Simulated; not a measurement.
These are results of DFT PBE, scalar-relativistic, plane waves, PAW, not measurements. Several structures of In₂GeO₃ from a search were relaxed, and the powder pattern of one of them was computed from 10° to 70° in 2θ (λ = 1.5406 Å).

Cu Kα1 powder pattern (kinematic, no thermal factors).
| 2θ (°) | relative intensity |
| --- | --- |
| 22.66 | 2 |
| 23.50 | 11 |
| 24.40 | 3 |
| 29.30 | 100 |
| 32.66 | 18 |
| 34.28 | 18 |
| 34.90 | 18 |
| 36.79 | 2 |
| 37.16 | 5 |
| 37.36 | 2 |
| 40.12 | 1 |
| 42.02 | 1 |
| 42.51 | 3 |
| 47.23 | 2 |
| 48.07 | 9 |
| 48.54 | 11 |
| 49.73 | 11 |
| 51.45 | 7 |
| 53.06 | 6 |
| 56.22 | 9 |
| 56.57 | 1 |
| 58.36 | 15 |
| 59.18 | 14 |
| 60.77 | 10 |
| 64.07 | 2 |
| 65.10 | 6 |

Problem. Which structure gives it?
A.

```cif
data_structure
_symmetry_space_group_name_H-M 'P-3m1'
_symmetry_Int_Tables_number 164
_cell_length_a 5.8432
_cell_length_b 5.8432
_cell_length_c 6.3584
_cell_angle_alpha 90.000
_cell_angle_beta 90.000
_cell_angle_gamma 120.000
_cell_volume 188.01
loop_
_atom_site_label
_atom_site_type_symbol
_atom_site_symmetry_multiplicity
_atom_site_Wyckoff_symbol
_atom_site_fract_x
_atom_site_fract_y
_atom_site_fract_z
_atom_site_occupancy
In1 In 1 b 0.00000 0.00000 0.50000 1
In2 In 2 d 0.33333 0.66667 0.67384 1
In3 In 1 a 0.00000 0.00000 0.00000 1
Ge1 Ge 2 d 0.66667 0.33333 0.86625 1
O1 O 6 i 0.84022 0.15978 0.75485 1
```

B.

```cif
data_structure
_symmetry_space_group_name_H-M 'Cmc2_1'
_symmetry_Int_Tables_number 36
_cell_length_a 15.6804
_cell_length_b 5.4801
_cell_length_c 5.1373
_cell_angle_alpha 90.000
_cell_angle_beta 90.000
_cell_angle_gamma 90.000
_cell_volume 441.45
loop_
_atom_site_label
_atom_site_type_symbol
_atom_site_symmetry_multiplicity
_atom_site_Wyckoff_symbol
_atom_site_fract_x
_atom_site_fract_y
_atom_site_fract_z
_atom_site_occupancy
In1 In 8 b 0.66429 0.21285 0.01074 1
Ge1 Ge 4 a 0.00000 0.81098 0.48169 1
O1 O 4 a 0.00000 0.11468 0.32969 1
O2 O 8 b 0.59604 0.83504 0.90358 1
```

C.

```cif
data_structure
_symmetry_space_group_name_H-M 'Cmcm'
_symmetry_Int_Tables_number 63
_cell_length_a 14.3984
_cell_length_b 5.1544
_cell_length_c 5.4553
_cell_angle_alpha 90.000
_cell_angle_beta 90.000
_cell_angle_gamma 90.000
_cell_volume 404.86
loop_
_atom_site_label
_atom_site_type_symbol
_atom_site_symmetry_multiplicity
_atom_site_Wyckoff_symbol
_atom_site_fract_x
_atom_site_fract_y
_atom_site_fract_z
_atom_site_occupancy
In1 In 8 g 0.15610 0.65830 0.25000 1
Ge1 Ge 4 c 0.00000 0.12327 0.25000 1
O1 O 4 c 0.00000 0.46160 0.25000 1
O2 O 8 e 0.41488 0.50000 0.50000 1
```

Solution. B. Its strongest line, at 2θ = 29.30°, has d = λ/(2 sin θ) = 3.046 Å and is the (3 1 1) reflection of the conventional Cmc2_1 cell with a = 15.680 Å, b = 5.480 Å, c = 5.137 Å. The others have their strongest lines at 30.2° (Cmcm); 30.6° (P-3m1). In energy it is the lowest of those shown.

These are computed cells and needn't be stable.

Time and hardware: 3 of the runs behind this (PBE cell relaxation; inputs of 12 atoms) took 2 to 8.4 min of wall time each, on one thread of Arm Neoverse V2. Launch command: `dft run input.yaml --threads 1 --pin off --max-ram 2560MiB --backend cpu --events-out ev --progress --plain --runs-dir out`. The hosts were shared, and the program was a development build.
